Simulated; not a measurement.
Level of theory: DFT PBE, scalar-relativistic, plane waves, PAW. Settings: cutoff 420 eV, Γ-centred meshes spaced at most about 0.3 Å⁻¹, and about 0.25 Å⁻¹ or finer for metals (2π included), Gaussian smearing. No spin polarisation.

These are static total energies at zero pressure.

Compare these two cells of YTiGeAs₃, each relaxed at this level.

A.

```
CELL_PARAMETERS angstrom
3.38186 1.95252 3.35437
-3.38186 1.95252 3.35437
0.00000 -3.90504 3.35437
ATOMIC_POSITIONS crystal
Y 0.66257 0.66257 0.66257
Ti 0.02197 0.02197 0.02197
Ge 0.35396 0.35396 0.35396
As 0.93145 0.14386 0.53774
As 0.53774 0.93145 0.14386
As 0.14386 0.53774 0.93145
```

B.

```
CELL_PARAMETERS angstrom
3.36639 1.94359 3.38190
-3.36639 1.94359 3.38190
0.00000 -3.88718 3.38190
ATOMIC_POSITIONS crystal
Y 0.23085 0.23085 0.23085
Ti 0.65885 0.65885 0.65885
Ge 0.93870 0.93870 0.93870
As 0.17128 0.62516 0.62516
As 0.62516 0.17128 0.62516
As 0.62516 0.62516 0.17128
```

Task: Which would you expect to be lower, and how large is the difference?

Result: A is lower, by 90 meV/atom. A has space group R3 (No. 146), 22.1 Å³/atom and no gap on its mesh; B has space group R3m (No. 160), 22.1 Å³/atom and no gap. The shortest distance is 2.57 Å (Ge–As) in A and 2.51 Å (Ge–As) in B. In A, Y is surrounded by 6 As at 2.95 Å, 1 Ge at 3.11 Å and 1 Ti at 3.62 Å; Ti has 3 As at 2.58 Å, 3 As at 2.77 Å, 1 Ge at 3.34 Å and 1 Y at 3.62 Å; around Ge lie 3 As at 2.57 Å and 1 Y at 3.11 Å; As is surrounded by 1 Ge at 2.57 Å, 1 Ti at 2.58 Å, 1 Ti at 2.77 Å and 2 Y at 2.95 Å. In B, Y is surrounded by 1 Ge at 2.96 Å, 3 As at 3.03 Å and 6 As at 3.49 Å; around Ti lie 6 As at 2.58–2.60 Å and 1 Ge at 2.84 Å; Ge is surrounded by 3 As at 2.51 Å, 1 Ti at 2.84 Å and 1 Y at 2.96 Å; As is surrounded by 1 Ge at 2.51 Å, 2 Ti at 2.58–2.60 Å and 1 Y at 3.03 Å. Both come from invented guesses. The lowest form computed isn't among them: it has space group Cm (No. 8), 21.6 Å³/atom and lies 114 meV/atom below the best shown.

Cells relaxed within their symmetry can be saddle points. Some structure types and database cells were kept out of the candidates from the start, so a known form may be missing.
